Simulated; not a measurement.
Trial structure of BaPb₃, not yet relaxed:

```
CELL_PARAMETERS angstrom
3.23458 0.00000 0.00000
0.00000 3.23458 0.00000
0.00000 0.00000 12.47619
ATOMIC_POSITIONS crystal
Ba 0.00000 0.00000 0.00000
Pb 0.00000 0.00000 0.23122
Pb 0.00000 0.00000 0.50000
Pb 0.00000 0.00000 0.76878
```

Method: DFT PBE, scalar-relativistic, plane waves, PAW. Cutoff 420 eV; k points 6×6×2 on the computed 4-atom cell (Γ-centred); Gaussian smearing, width 0.10 eV; no spin polarisation.

The zero of energy is the elements' standard structures at the same level; no fitted shifts are applied.

Problem. How far from equilibrium is it?

Solution. The pressure is 8.1 GPa (the mean over three directions, positive in compression), the largest force is 2.48 eV/Å, and the energy is +0.55 eV/atom against the elements. The shortest distance is 2.88 Å.

Problem. How much does it gain on relaxing, and where does it end?

Solution. Relaxing gains about 0.29 eV/atom (the start's value is from the coarse mesh, so the gain is rough) in 9 ionic steps and ends at +0.26 eV/atom on the finer mesh. The symmetry stays P4/mmm (No. 123). The volume per atom grows by 18.9 %, from 32.6 to 38.8 Å³. The shortest distance goes from 2.88 Å (Ba–Pb) to 3.17 Å (Pb–Pb). Conventional cell: a = 3.421 Å, c = 13.257 Å. Ba has 4 Ba at 3.42 Å and 2 Pb at 3.45 Å; around Pb on a site of symmetry 4mm lie 1 Pb at 3.17 Å, 4 Pb at 3.42 Å and 1 Ba at 3.45 Å; Pb on a site of symmetry 4/mmm is surrounded by 2 Pb at 3.17 Å and 4 Pb at 3.42 Å.

The last run used a 14×14×4 mesh (in the run's order of axes) for its 4-atom cell and Gaussian smearing of 0.10 eV. Spin–orbit coupling, which can matter for Pb, is left out. The relaxation can't lower the symmetry of the start. Symmetry constrained the relaxation, so the result can be a saddle point. Another cell of BaPb3 relaxed alike, in P6/mmm, lies 0.54 eV/atom lower, so this cell isn't the stable form at this level.

Wall times with 4 atoms in the input, where recorded: PBE single point, 4.8 s; PBE cell relaxation (3 runs), 32 s to 2.5 min each. They ran on one thread of Intel Xeon Platinum 8488C (Sapphire Rapids). Launch command: `dft run input.yaml --threads 1 --pin off --max-ram 2560MiB --backend cpu --events-out ev --progress --plain --runs-dir out`. This isn't a like-for-like benchmark. The hosts were shared, so the times are rough. The program was a development build.
